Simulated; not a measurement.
**Gd2SO2 in the Ce2O2S-type structure**

The computed numbers are results of HSE06, scalar-relativistic (collinear spin) in a plane-wave PAW code at 420 eV, 6×6×4 k-mesh, Gaussian smearing of 0.05 eV. The datasets are the program's generated set soft_2.

```yaml
crystal:
  lattice:
    - [3.85289, 0.00000, 0.00000]
    - [-1.92644, 3.33670, 0.00000]
    - [0.00000, 0.00000, 6.66276]
  atoms:
    - { symbol: Gd, position: [0.33333, 0.66667, 0.28110] }
    - { symbol: Gd, position: [0.66667, 0.33333, 0.71890] }
    - { symbol: O, position: [0.33333, 0.66667, 0.62954] }
    - { symbol: O, position: [0.66667, 0.33333, 0.37046] }
    - { symbol: S, position: [0.00000, 0.00000, 0.00000] }
```

The start was a prototype's sites filled with these elements; the Crystallography Open Database holds the compound in this structure.

Magnetic state: ferromagnetic, site spin moments Gd 6.88 μB.

The volume is at zero pressure for this level.

The cell has space group P-3m1 (read at 0.01 Å). In it the stress is -0.04, -0.04, 0.08, 0.00, 0.00, 0.00 GPa, so the shape isn't fully relaxed, and the largest force component 0.119 eV/Å. Each change below starts from this cell, without further relaxation. Stress is in GPa, positive in compression, in the order xx, yy, zz, yz, xz, xy; energies are counted from the cell above.

**Question.** What happens when atom 3 (O) is moved by 0.02 Å along y?

**Answer.** The energy changes by 1.7 meV per cell, and the force on it along the shift is -0.168 eV/Å (−F/u = 8.41 eV/Å²). Stress: -0.24, 0.19, 0.08, 0.02, 0.00, 0.00.
```tsv
atom	Fx (eV/Å)	Fy	Fz
Gd1	0.000	0.019	0.118
Gd2	0.000	0.097	-0.116
O3	0.000	-0.168	-0.026
O4	0.000	0.034	0.024
S5	0.000	0.018	0.000
```

**Question.** What stress follows from an engineering strain of 3 % in xy, atoms carried along?

**Answer.** 0.07, 0.06, 0.12, -0.04, -0.04, -2.13 GPa; the energy changes by 17.0 meV per cell. The gap on the mesh goes from 3.81 eV to 3.74 eV.
| atom | Fx (eV/Å) | Fy | Fz |
| --- | --- | --- | --- |
| Gd1 | -0.069 | 0.006 | 0.118 |
| Gd2 | 0.069 | -0.006 | -0.118 |
| O3 | -0.171 | 0.010 | -0.027 |
| O4 | 0.171 | -0.010 | 0.027 |
| S5 | 0.000 | 0.000 | 0.000 |
The change of the stress over the strain gives a clamped-atom stiffness of about 71 GPa for this component.

Under the hybrid only the volume was relaxed: the cell's shape and the atoms' positions come from a cheaper relaxation on a coarse mesh. Spin–orbit coupling, which matters for such heavy elements, is left out. The run wasn't fully tested for a lower electronic state. Pressures of hybrids are less tightly converged. Site moments are of spin, integrated over atomic spheres. Only parallel moments were tried, so the real magnetic order may be another.

Cost: 3 timed runs behind this (HSE06 single point; inputs of 5 atoms) took 4.4 to 17 min of wall time each, on 4 threads of Arm Neoverse V1. Launch command: `dft run input.yaml --threads 4 --pin off --max-ram 8192MiB --backend cpu --events-out ev --progress --plain --runs-dir out`. The hosts were shared, so the times are rough. The program was a development build.
